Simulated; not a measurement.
Relaxed sheet of LaTeBr:

```
La Te Br
1.0
     4.54330    0.00000    0.00000
    -2.27165    3.93461    0.00000
     0.00000    0.00000   32.00000
La Te Br
1 1 1
Direct
  0.00000 0.00000 0.50076
  0.33333 0.66667 0.55247
  0.66667 0.33333 0.44677
```

These are results of an electronic-structure code, DFT PBE+D3(BJ), scalar-relativistic, plane waves, PAW, not measurements. Plane waves to 420 eV, a k mesh through Γ of 9×9×1 on the computed 3-atom cell and Gaussian smearing (0.02 eV); no spin polarisation. The sheet is isolated along c (Coulomb cut-off).

Atoms relax at each strain; gaps are the least on the k mesh and, where one was run, the band path; stress is positive in compression. Unstrained, the thickness is 3.383 Å; its gap was read on the k mesh alone and doesn't compare with the rows, so it is left out.

Under biaxial strain:

```
strain (%)  ΔE (meV/cell)  σxx (N/m)  σyy (N/m)      gap  thickness (Å)
        -4           58.6       1.41       1.41  1.97 eV          3.595
        -2           14.3       0.66       0.66  2.21 eV          3.490
        +2           13.2      -0.60      -0.60  2.57 eV          3.279
        +4              ?          ?          ?        ?              ?
        +7          152.2      -1.75      -1.75  2.50 eV          3.002
```

Problem. Fill in the missing row.

Solution. ΔE (meV/cell): 51.7, σxx (N/m): -1.09, σyy (N/m): -1.09, gap: 2.59 eV, thickness (Å): 3.165.

Spin-orbit coupling is left out, which matters for the bands of heavy elements. Empty f levels come out too low without a Hubbard U and can form the conduction band's edge or flat bands above it. The sheet is a generated trial structure of the 1T type, which may not exist.

The stresses at ±2 % give slopes of 31 (xx) and 31 N/m (yy), which are C11 + C12 and C22 + C12 of the sheet. The energy agrees: (ΔE₊ + ΔE₋)/(ε²·A) with A = 17.88 Å² is 62 N/m, against their sum of 63 N/m.

Wall times with 3 atoms in the input, where recorded: PBE+D3(BJ) cell relaxation, 19 s; PBE+D3(BJ) relaxation (5 runs), 34 to 43 s each. They ran on 2 threads of Arm Neoverse V2. Launch command: `dft run input.yaml --threads 2 --pin off --max-ram 5632MiB --backend cpu --events-out ev --progress --plain --runs-dir out`. The times give a sense of scale, and aren't a controlled comparison. The hosts were shared, and the program was a development build.
